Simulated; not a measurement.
The numbers come from plane-wave PAW DFT: r2SCAN, no spin polarisation, 500 eV, 4×4×4 Γ-centred k points, gaussian occupations (width 0.1005 eV). Nothing was relaxed.

Computed maps in the lattice plane spanned by b (left to right, 7.88 Å, 24 points from zero) and c (bottom to top, 7.88 Å, 24 points from zero), 60° apart, at height 0.250 along a. The fields are smooth PAW ones with compensation charges, not the true ones near nuclei.

Valence density. Digits on a logarithmic scale: 0 up to 0.03 e/Å³, each further digit a factor of 1.6, 9 from 1.3 e/Å³ up:
```
344554321001234554433333
456676542101245676654333
457888764211246788875433
457899986421246899987543
357899998632236899998753
346899999742124799999864
334689999753113579999864
323578999753212357999875
322356788753200235788765
311134566643200023466654
211112344432110011234443
222222222222112221122222
223443221111223333221111
235666532001234555432100
246788764201246777764210
246888886421246899986421
236886688632246899998642
225786068752235799999753
223688668863224689999864
312468888864213578999875
311246788764211356888865
321123566653211234677764
322112234432211223455554
333332222222223333334443
```

Question: The cell is Cs2PtI6. Which atoms lie within 0.2 Å of this plane, and where (fractions of b and c)?

Answer: Cs at (0.25, 0.25), I at (0.24, 0.76), I at (0.76, 0.76), I at (0.76, 0.24). The whole cell:
```yaml
crystal:
  lattice:
    - [0.00000, 5.57199, 5.57199]
    - [5.57199, 0.00000, 5.57199]
    - [5.57199, 5.57199, 0.00000]
  atoms:
    - { symbol: Cs, position: [0.25000, 0.25000, 0.25000] }
    - { symbol: Cs, position: [0.75000, 0.75000, 0.75000] }
    - { symbol: I, position: [0.23920, 0.23920, 0.76080] }
    - { symbol: I, position: [0.76080, 0.76080, 0.23920] }
    - { symbol: I, position: [0.76080, 0.23920, 0.23920] }
    - { symbol: I, position: [0.23920, 0.76080, 0.76080] }
    - { symbol: I, position: [0.23920, 0.76080, 0.23920] }
    - { symbol: I, position: [0.76080, 0.23920, 0.76080] }
    - { symbol: Pt, position: [0.00000, 0.00000, 0.00000] }
```

Origin: a known structure type with other elements, at an estimated volume, so it need not be a known compound.

The run behind this (9 atoms in its input) took 2.3 min on one thread (processor not recorded). The program was a development build.
